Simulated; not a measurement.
The elements of this relaxed trial crystal are hidden behind letters.

```
lattice vectors (Å)
  -3.4368    3.4368    3.6188
   3.4368   -3.4368    3.6188
   3.4368    3.4368   -3.6188
fractional positions
X 0.0000 0.0000 0.0000
Z 0.2500 0.7500 0.5000
Q 0.3555 0.4600 0.6072
Q 0.5400 0.1472 0.8955
Q 0.8528 0.7483 0.3928
Q 0.2517 0.6445 0.1045
```

Theory: DFT PBE, scalar-relativistic, plane waves, PAW. Settings of the last relaxation (6-atom cell): 420 eV, 6×6×6 k points, Gaussian smearing of 0.02 eV, no spin polarisation.

| Item | Value |
| --- | --- |
| Space group | I-4 (No. 82) |
| Conventional cell | a = 6.874 Å, c = 7.238 Å |
| Volume per atom | 28.50 Å³ |
| Density | 4.72 g/cm³ |
| Energy over the elements | −0.820 eV/atom |
| Gap on the 6×6×6 mesh of the 6-atom cell | 0.89 eV |

Energies are uncorrected and count from the elements' standard states at the same level.

Question: X is a lanthanide, Z is a p-block element of period 3 and Q is a p-block element of period 4. Which elements are they?

Answer: X = La, Z = P, Q = Se, so the formula is LaPSe4. Density times volume gives a mean mass of 4.72 × 28.50/1.6605 = 81.0 u per atom, and this set has 81.0 u. Around La lie 4 Se at 3.09 Å, 4 Se at 3.48 Å and 4 P at 3.88 Å; P is surrounded by 4 Se at 2.25 Å and 4 La at 3.88 Å; Se is surrounded by 1 P at 2.25 Å, 1 La at 3.09 Å, 2 Se at 3.17 Å and 1 La at 3.48 Å. Other sets within the hints have nearly the same mass, so mass alone doesn't settle it; this one was computed.

Kohn–Sham gaps at this level usually fall short of measured ones. A later test with randomly moved atoms came back to the same energy, though modes that don't fit the test's cell weren't probed. Another cell of the same search, in I222, lies 59 meV/atom lower, so this cell isn't the stable form at this level.

Timing: 3 of the runs behind this (PBE cell relaxation; inputs of 6 atoms) took 2.8 to 14 min of wall time each, on one thread of Intel Xeon at 2.5 GHz (Skylake/Cascade Lake). Launch command: `dft run input.yaml --threads 1 --pin off --max-ram 2560MiB --backend cpu --events-out ev --progress --plain --runs-dir out`. The hosts were shared, so the times are rough. The program was a development build.
